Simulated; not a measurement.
All numbers below come from an electronic-structure code, DFT PBE, scalar-relativistic, plane waves, PAW, and for the lanthanide a 4f-in-core norm-conserving potential. Cutoff 660 eV, Γ-centred meshes of about 0.25 Å⁻¹ or finer for metals and 0.3 Å⁻¹ for insulators (2π included), Gaussian smearing. No spin polarisation.

Temperature and zero-point effects are left out.

Compare these two cells of Pr₄Hg, each relaxed at this level.

A.

```
CELL_PARAMETERS angstrom
4.80725 -5.29945 0.00000
4.80725 5.29945 0.00000
0.00000 0.00000 3.63718
ATOMIC_POSITIONS crystal
Pr 0.75645 0.24355 0.50000
Pr 0.24355 0.75645 0.50000
Pr 0.32088 0.32088 0.00000
Pr 0.67912 0.67912 0.00000
Hg 0.00000 0.00000 0.00000
```

B.

```
CELL_PARAMETERS angstrom
4.22759 -5.78915 0.00000
4.22759 5.78915 0.00000
0.00000 0.00000 3.78760
ATOMIC_POSITIONS crystal
Pr 0.76821 0.23179 0.50000
Pr 0.20463 0.20463 0.00000
Pr 0.79537 0.79537 0.00000
Pr 0.23179 0.76821 0.50000
Hg 0.50000 0.50000 0.50000
```

**Question.** Which form is favoured at zero pressure, and by what margin per atom?

**Answer.** B is lower, by 33 meV/atom. A has space group Cmmm (No. 65), 37.1 Å³/atom and no gap on its mesh; B has space group Cmmm (No. 65), 37.1 Å³/atom and no gap. Counting all near atoms (those within 1.25 times the shortest distance at each site; a plus sign parts nearer from farther groups; a slash parts the counts of unlike sites), A has Pr 1+7/2+6, Hg 6+2 and B has Pr 1+6/2+7, Hg 6+2. Even the lower one lies +0.04 eV/atom against the reference forms of the elements (uncorrected), so neither is stable at this level. In A, Pr on a site of symmetry m2m has 2 Hg at 3.16 Å, 6 Pr at 3.64–3.70 Å and 4 Pr at 4.41 Å; Pr on a site of symmetry 2mm is surrounded by 1 Hg at 3.09 Å, 7 Pr at 3.44–3.70 Å and 4 Pr at 4.41 Å; around Hg lie 6 Pr at 3.09–3.16 Å and 2 Hg at 3.64 Å. In B, around Pr on a site of symmetry m2m lie 1 Hg at 3.11 Å, 6 Pr at 3.71–3.79 Å and 6 Pr at 4.25–4.41 Å; Pr on a site of symmetry 2mm has 2 Hg at 3.13 Å, 1 Pr at 3.46 Å, 6 Pr at 3.71–3.79 Å and 4 Pr at 4.41 Å; around Hg lie 6 Pr at 3.11–3.13 Å and 2 Hg at 3.79 Å. Both come from trial cells of a structure search, whose lowest cell (P-3m1, 34.4 Å³/atom) lies 148 meV/atom below the lower of the two.

These runs have no spin–orbit coupling, which can matter for Hg. Cells relaxed within their symmetry can be saddle points. Some types were kept out of the candidates beforehand, so the set may lack a known form.

The lanthanide is trivalent by construction, without f bands, f moments or other valences.

Run times: 3 of the runs behind this (PBE cell relaxation; inputs of 5 atoms) took 3.1 to 4.7 min of wall time each, on one thread of Intel Xeon 6975P-C (Granite Rapids). Launch command: `dft run input.yaml --threads 1 --pin off --max-ram 2816MiB --backend cpu --events-out ev --progress --plain --runs-dir out`. The hosts were shared, and the program was a development build.
